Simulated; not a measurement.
System: BaO (rock salt type), 2 atoms in the cell.

```yaml
crystal:
  lattice:
    - [0.00000, 2.79500, 2.79500]
    - [2.79500, 0.00000, 2.79500]
    - [2.79500, 2.79500, 0.00000]
  atoms:
    - { symbol: Ba, position: [0.00000, 0.00000, 0.00000] }
    - { symbol: O, position: [0.50000, 0.50000, 0.50000] }
```
Lattice in Å, positions in fractions of it.

Code and potentials: all-electron LAPW. Settings: k-mesh 6×6×6 Γ-centred; Fermi–Dirac smearing of 0.02 eV; no spin polarisation; no spin–orbit coupling.

Plain PBE gives:

| Item | Value |
| --- | --- |
| Pressure | -0.59 GPa |
| Gap on the mesh | 2.13 eV |

Problem. What changes under r²SCAN?

Solution. The pressure falls by 1.18 GPa to -1.77 GPa; the gap increases by 0.326 eV to 2.453 eV.

A gap read on the mesh is an upper bound of this method's gap, since the mesh can miss a band edge. Spin–orbit coupling is left out; with heavy elements it can shift the gap and split levels by tenths of an eV. Semilocal functionals give gaps that mostly lie well below measured ones.
